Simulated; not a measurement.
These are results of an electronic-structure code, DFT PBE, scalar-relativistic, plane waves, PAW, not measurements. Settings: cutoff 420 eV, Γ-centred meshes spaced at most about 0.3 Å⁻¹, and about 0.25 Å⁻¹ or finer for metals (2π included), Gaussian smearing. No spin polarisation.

Each guess is relaxed in cell and atoms at zero pressure, on a coarse mesh first where it starts far from rest and then on a converged one. The steps can't lower the symmetry of the start, but it can rise. Energies are static (0 K, no zero-point motion).

Two unrelaxed guesses for Li₂ZrN₃:

A.

```
CELL_PARAMETERS angstrom
3.84359 0.00000 0.00000
-1.92180 3.32865 0.00000
0.00000 0.00000 6.78543
ATOMIC_POSITIONS crystal
Li 0.00000 0.00000 0.16083
Li 0.00000 0.00000 0.83917
Zr 0.00000 0.00000 0.50000
N 0.50000 0.00000 0.00000
N 0.00000 0.50000 0.00000
N 0.50000 0.50000 0.00000
```

B.

```
CELL_PARAMETERS angstrom
4.88347 0.00000 0.00000
-2.44174 4.22921 0.00000
0.00000 0.00000 3.33567
ATOMIC_POSITIONS crystal
Li 0.33333 0.66667 0.50000
Li 0.66667 0.33333 0.50000
Zr 0.00000 0.00000 0.50000
N 0.50000 0.00000 0.50000
N 0.00000 0.50000 0.50000
N 0.50000 0.50000 0.50000
```

Question: Do they relax into the same structure? If not, which is lower?

Answer: No. B ends lower, by 29 meV/atom. A: P6/mmm at 14.5 Å³/atom → P6/mmm at 16.2 Å³/atom; B: P6/mmm at 11.5 Å³/atom → P6/mmm at 12.3 Å³/atom. Counting N atoms around Li and Zr (those within 1.25 times the shortest such distance or 1.15 times the sum of covalent radii, 1.27 where that leaves under three; a plus sign parts nearer from farther groups; the shortest distance is added where it exceeds 1.18 times the sum of covalent radii), the end of A has Li 6, Zr 12+12 from 5.0 Å and the end of B has Li 3, Zr 6 from 3.0 Å. End of A. Conventional cell: a = 3.442 Å, c = 9.481 Å. Around Li lie 6 N at 2.24 Å, 1 Li at 2.86 Å, 6 N at 3.31 Å and 1 Zr at 3.31 Å; around Zr lie 2 Li at 3.31 Å and 6 Zr at 3.44 Å; N has 4 N at 1.72 Å and 4 Li at 2.24 Å. End of B. Conventional cell: a = 6.002 Å, c = 2.369 Å. Li has 3 N at 1.73 Å; around Zr lie 2 Zr at 2.37 Å and 6 N at 3.00 Å; N is surrounded by 2 Li at 1.73 Å.

Ends held by symmetry can be saddle points. Neither end is the lowest form computed: that has space group P4/mmm (No. 123) and lies 1.75 eV/atom below the better end. Even the lowest of the cells shown lies +1.61 eV/atom against the elements. The k mesh leaves some 4 meV/atom of noise in the energy of each metallic cell. Some types were kept out of the candidates beforehand, so the set may lack a known form.
